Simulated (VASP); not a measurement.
# Si11Ge5 (R3m) in VASP: notebook

The runs below take Si11Ge5 through relaxation of cell and atoms, with PBEsol.

Everything below comes from runs of VASP 6.6.1. Logs are shortened: lines on timing, memory, paths and dates and some standing lists are left out, and cuts for length are marked.

### 1 Starting point

It takes space group R3m (No. 160, trigonal). Conventional cell: a = 7.801 Å, b = 7.801 Å, c = 19.109 Å, α = 90.00°, β = 90.00°, γ = 120.00°. Si (site symmetry m) has 2 Ge at 2.39 Å and 2 Si at 2.39 Å as nearest neighbours. Si (site symmetry m) has 1 Ge at 2.39 Å and 3 Si at 2.39 Å as nearest neighbours. Around Si (site symmetry m) lie 3 Si at 2.39 Å and 1 Ge at 2.39 Å. Si (site symmetry 3m) has 3 Si at 2.39 Å and 1 Ge at 2.39 Å as nearest neighbours. Si (site symmetry 3m) has 3 Si at 2.39 Å and 1 Ge at 2.39 Å as nearest neighbours. Around Ge (site symmetry 3m) lie 3 Ge at 2.39 Å and 1 Si at 2.39 Å. Ge (site symmetry 3m) is surrounded by 4 Si at 2.39 Å. Ge (site symmetry m) is surrounded by 3 Si at 2.39 Å and 1 Ge at 2.39 Å.

The cell was built by a generator and needn't be a form met in nature.

### 2 Relaxation of cell and atoms, PBEsol

The input, INCAR:

```
SYSTEM = Si11Ge5
  ALGO = Normal
  EDIFF = 1E-6
  EDIFFG = -0.01
  ENCUT = 600
  GGA = PS
  IBRION = 2
  ISIF = 3
  ISMEAR = 0
  KPAR = 4
  LASPH = .True.
  LCHARG = .False.
  LREAL = .False.
  LWAVE = .False.
  NELM = 80
  NSW = 90
  PREC = Accurate
  SIGMA = 0.03
```

The input, KPOINTS:

```
k-points
0
Gamma
  6 6 5
  0 0 0
```

The input, POSCAR:

```
Si11Ge5
1.0
    0.0000000000      5.5163279100      5.5163279100
    5.5163279100      0.0000000000      5.5163279100
    5.5163279100      5.5163279100      0.0000000000
Si Ge
11 5
Direct
    0.3750000000      0.3750000000      0.3750000000
    0.3750000000      0.8750000000      0.3750000000
    0.3750000000      0.8750000000      0.8750000000
    0.8750000000      0.3750000000      0.3750000000
    0.8750000000      0.3750000000      0.8750000000
    0.8750000000      0.8750000000      0.8750000000
    0.2500000000      0.7500000000      0.2500000000
    0.2500000000      0.7500000000      0.7500000000
    0.7500000000      0.2500000000      0.2500000000
    0.7500000000      0.7500000000      0.2500000000
    0.7500000000      0.7500000000      0.7500000000
    0.3750000000      0.3750000000      0.8750000000
    0.8750000000      0.8750000000      0.3750000000
    0.2500000000      0.2500000000      0.2500000000
    0.2500000000      0.2500000000      0.7500000000
    0.7500000000      0.2500000000      0.7500000000
```

Potentials or basis: VASP PAW PBE potentials, release 64 (Si, Ge_d).

Run with:

```sh
$ cat potpaw_PBE.64/Si/POTCAR potpaw_PBE.64/Ge_d/POTCAR > POTCAR
$ mpirun -np 4 vasp_std > vasp.out
```

OUTCAR:

```text
SYSTEM = Si11Ge5
   EDIFF = 1E-6
   EDIFFG = -0.01
   ENCUT = 600
   GGA = PS
   IBRION = 2
   ISIF = 3
   ISMEAR = 0
   LASPH = .True.
   LREAL = .False.
   NELM = 80
   NSW = 90
   PREC = Accurate

 ion  position               nearest neighbor table
   1  0.375  0.375  0.375-   7 2.39   9 2.39  14 2.39  15 2.39
   2  0.375  0.875  0.375-   7 2.39   8 2.39  10 2.39  14 2.39
   3  0.375  0.875  0.875-   7 2.39   8 2.39  11 2.39  15 2.39
   4  0.875  0.375  0.375-   9 2.39  10 2.39  14 2.39  16 2.39
   5  0.875  0.375  0.875-   9 2.39  11 2.39  15 2.39  16 2.39
   6  0.875  0.875  0.875-   8 2.39  10 2.39  11 2.39  16 2.39
[... 8 lines left out ...]
  15  0.250  0.250  0.750-   1 2.39   3 2.39   5 2.39  12 2.39
  16  0.750  0.250  0.750-   4 2.39   5 2.39   6 2.39  12 2.39

  LATTYP: Found a face centered cubic cell.
 ALAT       =    11.0326558200

  Lattice vectors:

 A1 = (   0.0000000000,   5.5163279100,   5.5163279100)
 A2 = (   5.5163279100,   0.0000000000,   5.5163279100)
 A3 = (   5.5163279100,   5.5163279100,   0.0000000000)

Analysis of symmetry for initial positions (statically):
=====================================================================
 Subroutine PRICEL returns:
 Original cell was already a primitive cell.

 Routine SETGRP: Setting up the symmetry group for a
 face centered cubic supercell.

 Subroutine GETGRP returns: Found  6 space group operations
 (whereof  2 operations were pure point group operations)
 out of a pool of 48 trial point group operations.

The static configuration has the point symmetry C_1h.
 The point group associated with its full space group is C_3v.

Analysis of symmetry for dynamics (positions and initial velocities):
=====================================================================
 Subroutine PRICEL returns:
 Original cell was already a primitive cell.

 Routine SETGRP: Setting up the symmetry group for a
 face centered cubic supercell.

 Subroutine GETGRP returns: Found  6 space group operations
 (whereof  2 operations were pure point group operations)
 out of a pool of 48 trial point group operations.

The dynamic configuration has the point symmetry C_1h.
 The point group associated with its full space group is C_3v.

 Subroutine INISYM returns: Found  6 space group operations
 (whereof  2 operations are pure point group operations),
 and found     1 'primitive' translations

----------------------------------------------------------------------------------------

                                     Primitive cell

  volume of cell :     335.7223

  direct lattice vectors                    reciprocal lattice vectors
     0.000000000  5.516327910  5.516327910    -0.090640007  0.090640007  0.090640007
     5.516327910  0.000000000  5.516327910     0.090640007 -0.090640007  0.090640007
     5.516327910  5.516327910  0.000000000     0.090640007  0.090640007 -0.090640007

  length of vectors
     7.801265745  7.801265745  7.801265745     0.156993097  0.156993097  0.156993097

  position of ions in fractional coordinates (direct lattice)
     0.375000000  0.375000000  0.375000000
     0.375000000  0.875000000  0.375000000
     0.375000000  0.875000000  0.875000000
     0.875000000  0.375000000  0.375000000
     0.875000000  0.375000000  0.875000000
     0.875000000  0.875000000  0.875000000
[... 8 lines left out ...]
     0.250000000  0.250000000  0.750000000
     0.750000000  0.250000000  0.750000000

  ion indices of the primitive-cell ions
   primitive index   ion index
                 1           1
                 2           2
                 3           3
                 4           4
                 5           5
                 6           6
[... 8 lines left out ...]
                15          15
                16          16

----------------------------------------------------------------------------------------

 KPOINTS: k-points

Automatic generation of k-mesh.
 Grid dimensions read from file:
 generate k-points for:    6    6    5

 Generating k-lattice:

  Cartesian coordinates                     Fractional coordinates (reciprocal lattice)
    -0.015106668  0.015106668  0.015106668     0.166666667  0.000000000  0.000000000
     0.015106668 -0.015106668  0.015106668     0.000000000  0.166666667  0.000000000
     0.018128001  0.018128001 -0.018128001     0.000000000  0.000000000  0.200000000

  Length of vectors
     0.026165516  0.026165516  0.031398619

  Shift w.r.t. Gamma in fractional coordinates (k-lattice)
     0.000000000  0.000000000  0.000000000

 -----------------------------------------------------------------------------
|                                                                             |
|           W    W    AA    RRRRR   N    N  II  N    N   GGGG   !!!           |
|           W    W   A  A   R    R  NN   N  II  NN   N  G    G  !!!           |
|           W    W  A    A  R    R  N N  N  II  N N  N  G       !!!           |
|           W WW W  AAAAAA  RRRRR   N  N N  II  N  N N  G  GGG   !            |
|           WW  WW  A    A  R   R   N   NN  II  N   NN  G    G                |
|           W    W  A    A  R    R  N    N  II  N    N   GGGG   !!!           |
|                                                                             |
|     Your reciprocal lattice and k-lattice belong to different lattice       |
|     classes:                                                                |
|                                                                             |
|        The reciprocal lattice is body-centered cubic,                       |
|        whereas your k-lattice is base-centered monoclinic.                  |
|                                                                             |
|     Results are often still useful ...                                      |
|                                                                             |
 -----------------------------------------------------------------------------

 WARNING: IBZKPT: internal override: KBLOWUP is changed to .FALSE.
      ... skipping the blow-up phase ...

 Subroutine IBZKPT returns following result:
 ===========================================

 Found     92 irreducible k-points:

 Following reciprocal coordinates:
            Coordinates               Weight
  0.000000  0.000000  0.000000      1.000000
  0.166667  0.000000  0.000000      2.000000
  0.333333  0.000000  0.000000      2.000000
  0.500000  0.000000  0.000000      1.000000
  0.000000  0.166667  0.000000      2.000000
  0.166667  0.166667  0.000000      2.000000
[... 16 lines left out ...]
  0.333333  0.000000  0.200000      2.000000
  0.500000  0.000000  0.200000      2.000000
 [... further k-points ...]
   k-points           NKPTS =     92   k-points in BZ     NKDIM =     92   number of bands    NBANDS=     68
   number of dos      NEDOS =    301   number of ions     NIONS =     16
   total plane-waves  NPLWV = 262144
   dimension x,y,z NGX =    64 NGY =   64 NGZ =   64
   dimension x,y,z NGXF=   128 NGYF=  128 NGZF=  128
   ions per type =              11   5
   NGX,Y,Z   is equivalent  to a cutoff of  13.64, 13.64, 13.64 a.u.
   NGXF,Y,Z  is equivalent  to a cutoff of  27.28, 27.28, 27.28 a.u.
 SYSTEM =  Si11Ge5
   PREC   = accura    normal or accurate (medium, high low for compatibility)
   ISTART =      0    job   : 0-new  1-cont  2-samecut
   ICHARG =      2    charge: 1-file 2-atom 10-const
   ISPIN  =      1    spin polarized calculation?
   LNONCOLLINEAR =      F non collinear calculations
   LSORBIT =      F    spin-orbit coupling
   LASPH  =      T    aspherical Exc in radial PAW
   ENCUT  =  600.0 eV  44.10 Ry    6.64 a.u.  15.58 15.58 15.58*2*pi/ulx,y,z
   NELM   =     80;   NELMIN=  2; NELMDL= -5     # of ELM steps
   EDIFF  = 0.1E-05   stopping-criterion for ELM
   LREAL  =      F    real-space projection
   EDIFFG = -.1E-01   stopping-criterion for IOM
   NSW    =     90    number of steps for IOM
   IBRION =      2    ionic relax: 0-MD 1-quasi-New 2-CG
   NFREE  =      1    steps in history (QN), initial steepest desc. (CG)
   ISIF   =      3    stress and relaxation
   ISYM   =      2    0-nonsym 1-usesym 2-fastsym
   POTIM  = 0.5000    time-step for ionic-motion
   TEBEG  =    0.0;   TEEND  =   0.0 temperature during run
   PSTRESS=    0.0 pullay stress
   NELECT =     114.0000    total number of electrons
   NUPDOWN=      -1.0000    fix difference up-down
   EMIN   =  10.00;   EMAX   =-10.00  energy-range for DOS
   EFERMI =   0.00;   METHOD = LEGACY
   ISMEAR =     0;   SIGMA  =   0.03  broadening in eV -4-tet -1-fermi 0-gaus
   EFERMI_NEDOS =   21; number of points for ismear=-14 and -15
   IALGO  =     38    algorithm
   IMIX   =      4    mixing-type and parameters
     AMIX     =   0.40;   BMIX     =  1.00
     AMIX_MAG =   1.60;   BMIX_MAG =  1.00
  volume/ion in A,a.u.               =      20.98       141.60
  Fermi-wavevector in a.u.,A,eV,Ry     =   1.142132  2.158317 17.748337  1.304466
  Thomas-Fermi vector in A             =   2.278831
   LORBIT       =      0    0 simple, 1 ext, 2 COOP (PROOUT), +10 PAW based schemes
   GGA     = PS    functional components
   LHFCALC =     F    Hartree Fock is set to
   AEXX    =    0.0000 exact exchange contribution
   IVDW    =     0    specifies the selected vdW correction
   LEPSILON=     F    determine dielectric tensor
   LRPA    =     F    only Hartree local field effects (RPA)
 conjugate gradient relaxation of ions
 non-spin polarized calculation
 Gauss-broadening in eV      SIGMA  =   0.03
  energy-cutoff  :      600.00
  volume of cell :      335.72
 maximum number of plane-waves:     11246
 NGX is ok and might be reduce to    64
   NGX = 31   NGY = 31   NGZ = 31

--------------------------------------- Ionic step        1  -------------------------------------------

 number of electron     113.9999986 magnetization

 Free energy of the ion-electron system (eV)
  ---------------------------------------------------
  ext. energy  EPLUGINS =         0.00000000
  ---------------------------------------------------
  free energy    TOTEN  =       -87.65772841 eV

  energy without entropy =      -87.65772841  energy(sigma->0) =      -87.65772841

------------------------ aborting loop because EDIFF is reached ----------------------------------------

  FORCE on cell =-STRESS in cart. coord.  units (eV):
  Direction    XX          YY          ZZ          XY          YZ          ZX
  --------------------------------------------------------------------------------------
  -------------------------------------------------------------------------------------
  Total       -1.3949758     -1.3949758     -1.3949758      0.0422360      0.0422360     -0.0422360
  in kB       -6.6572833     -6.6572833     -6.6572833      0.2015642      0.2015642     -0.2015642
  external PRESSURE =      -6.6572833 kB  Pullay stress =       0.0000000 kB
[... 235 lines left out ...]
  energy  without entropy=      -87.7490142540  energy(sigma->0) =      -87.74901425

--------------------------------------- Ionic step        6  -------------------------------------------

 number of electron     113.9999997 magnetization

 Free energy of the ion-electron system (eV)
  ---------------------------------------------------
  ext. energy  EPLUGINS =         0.00000000
  ---------------------------------------------------
  free energy    TOTEN  =       -87.74912263 eV

  energy without entropy =      -87.74912263  energy(sigma->0) =      -87.74912263

 E-fermi :   5.6302     XC(G=0):  -9.7610

 val. band max:        5.4971286123   @ k =   0.0000   0.0000   0.0000
 cond. band min:       5.7625406976   @ k =   0.0000   0.0000   0.0000
 fundamental gap:      0.2654120853
 Fermi energy:         5.6302099163

 k-point     1 :       0.0000    0.0000    0.0000
  band No.  band energies     occupation
      1     -18.8853      2.00000
      2     -18.8853      2.00000
      3     -18.8177      2.00000
      4     -18.7877      2.00000
      5     -18.7877      2.00000
      6     -18.7827      2.00000
[... 1693 lines left out ...]
     67       8.5679      0.00000
     68       9.0123      0.00000

 [... further k-points ...]
[... 5 lines left out ...]
  --------------------------------------------------------------------------------------
  -------------------------------------------------------------------------------------
  Total        0.0107386      0.0107386      0.0107386     -0.0191590     -0.0191590      0.0191590
  in kB        0.0516923      0.0516923      0.0516923     -0.0922250     -0.0922250      0.0922250
  external PRESSURE =       0.0516923 kB  Pullay stress =       0.0000000 kB
[... 31 lines left out ...]
  FREE ENERGIE OF THE ION-ELECTRON SYSTEM (eV)
  ---------------------------------------------------
  free  energy   TOTEN  =       -87.7491226333 eV

  energy  without entropy=      -87.7491226333  energy(sigma->0) =      -87.74912263

 reached required accuracy - stopping structural energy minimisation
```

Wall time 27 min (4 MPI ranks of Intel Xeon 6975P-C (Granite Rapids), shared host); peak memory 1.9 GiB.

Results:

```
Free energy                            : -87.7491 eV
Relaxed volume                         : 20.80 Å³/atom
Relaxed cell                           : a = 7.779 Å, b = 7.779 Å, c = 7.779 Å, α = 60.00°, β = 60.00°, γ = 60.00°
Space group after relaxing (to 0.05 Å) : R3m (No. 160)
Energy gained by relaxing              : 5.7 meV/atom
Ionic steps                            : 6
Pressure after relaxing                : 0.0 GPa
Largest force after relaxing           : 0.009 eV/Å
Band gap on the k mesh                 : 0.27 eV, direct
```

Forces in eV/Å, atoms in the order of the input:
```
Si   0.001 -0.001  0.002
Si  -0.004  0.000  0.000
Si   0.000  0.004  0.000
Si   0.001 -0.002  0.001
Si   0.002 -0.001  0.001
Si   0.000  0.000 -0.004
Si   0.005 -0.005 -0.002
Si   0.002 -0.002  0.002
Si  -0.005  0.005 -0.005
Si   0.005  0.002  0.005
Si  -0.002 -0.005  0.005
Ge  -0.001  0.001 -0.001
Ge  -0.002  0.002 -0.002
Ge  -0.002  0.001 -0.001
Ge  -0.001  0.002 -0.001
Ge  -0.001  0.001 -0.002
```

The path:
| step | energy change (eV) | largest force (eV/Å) | pressure (GPa) | volume (Å³) |
| --- | --- | --- | --- | --- |
| 1 | 0.0000 | 0.4519 | -0.67 | 335.72 |
| 2 | -0.0842 | 0.1295 | 0.35 | 331.50 |
| 3 | -0.0861 | 0.0871 | 0.63 | 330.73 |
| 4 | -0.0896 | 0.0567 | -0.29 | 334.16 |
| 5 | -0.0913 | 0.0305 | 0.00 | 332.84 |
| 6 | -0.0914 | 0.0091 | 0.01 | 332.84 |

Final structure:
```
CELL_PARAMETERS angstrom
0.00000 5.50041 5.50041
5.50057 -0.00017 5.50057
5.50041 5.50041 0.00000
ATOMIC_POSITIONS crystal
Si 0.37764 0.37780 0.37228
Si 0.37643 0.87089 0.37626
Si 0.37643 0.87089 0.87643
Si 0.87228 0.37780 0.37228
Si 0.87228 0.37780 0.87764
Si 0.87626 0.87089 0.87643
Si 0.25391 0.74868 0.24871
Si 0.24865 0.75404 0.74865
Si 0.74869 0.25392 0.24869
Si 0.74871 0.74868 0.24871
Si 0.74871 0.74868 0.75391
Ge 0.37354 0.37938 0.87354
Ge 0.87504 0.87488 0.37504
Ge 0.24852 0.24855 0.25441
Ge 0.24852 0.24855 0.74852
Ge 0.75441 0.24855 0.74852
```

Caveat: the PAW data sets were made with another functional, which shifts forces and pressure a little; an odd mesh through Γ misses points on the zone boundary, where band edges often lie.

(Continued in part 2 of 3.)
